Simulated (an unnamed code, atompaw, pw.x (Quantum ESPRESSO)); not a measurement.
Equation-of-state test of one PAW (atompaw) potential (chlorine)

```
Element                 : Cl (Z = 17)
Generator               : atompaw 4.2.0.5
Type                    : PAW
Functional              : PBE
Relativity              : scalar-relativistic
Frozen core             : [Ne]
Valence charge          : 7
Reference configuration : 3s2 3p5
Partial waves           : 3s (bound): rc 1.45 bohr; 3s channel at 0.7 Ry: rc 1.05 bohr; 3p (bound): rc 1.45 bohr; 3p channel at -0.05 Ry: rc 1.45 bohr
Local potential         : bessel scheme, radius 1.30 bohr
Core correction         : smooth core density matched at 1.00 bohr
Augmentation charge     : sinc compensation charge, radius 1.35 bohr; PAW radius 1.45 bohr; waves and projectors: custom rrkj vanderbiltortho
```

Crystal test: bcc Cl in pw.x 7.5, no spin, 13³ k-points, Fermi–Dirac smearing 0.01 Ry, cutoffs 50/500 Ry. The reference is all-electron LAPW (unnamed code) with the same functional, mesh and smearing; V0 and B0 come from Birch–Murnaghan fits to the pressures at five volumes. Errors are pseudo minus all-electron; Δ is the rms difference of the E(V) curves that follow from these fits, minima aligned, over ±6 % about the mean V0. Mesh and smearing are coarse, so the numbers serve the comparison and aren't converged zero-temperature values; the lattice is a test structure that the element need not adopt.

| V (Å³/atom) | P all-electron (GPa) | P pseudo (GPa) |
| --- | --- | --- |
| 20.830 | 1.44 | 2.68 |
| 21.378 | 0.56 | 1.68 |
| 21.926 | -0.18 | 0.81 |
| 22.474 | -0.81 | 0.08 |
| 23.022 | -1.34 | -0.55 |

All-electron: a0 = 3.519 Å (V0 = 21.78 Å³/atom), B0 = 28.3 GPa.

Pseudopotential: mean pressure error (GPa): +1.00; a0 (Å): 3.559; a0 error (%): +1.14; B0 error (%): -3.4; Δ (meV/atom): 4.6. This is a poor potential for the solid.

Question: At the middle volume, how do free energy and pressure move when the wave cutoff is lowered (ecutrho held at 500 Ry)?

Answer:

| cutoff (Ry) | shift of F (meV/atom) | shift of P (GPa) |
| --- | --- | --- |
| 22 | +185.4 | -4.03 |
| 30 | +37.7 | -1.10 |
| 40 | +2.8 | -0.18 |

The run at the middle volume (84 k-points, 7 iterations) took about 5.7 s on one core of a shared host (Intel(R) Xeon(R) 6975P-C, 192 threads, 378 GiB, load 41).
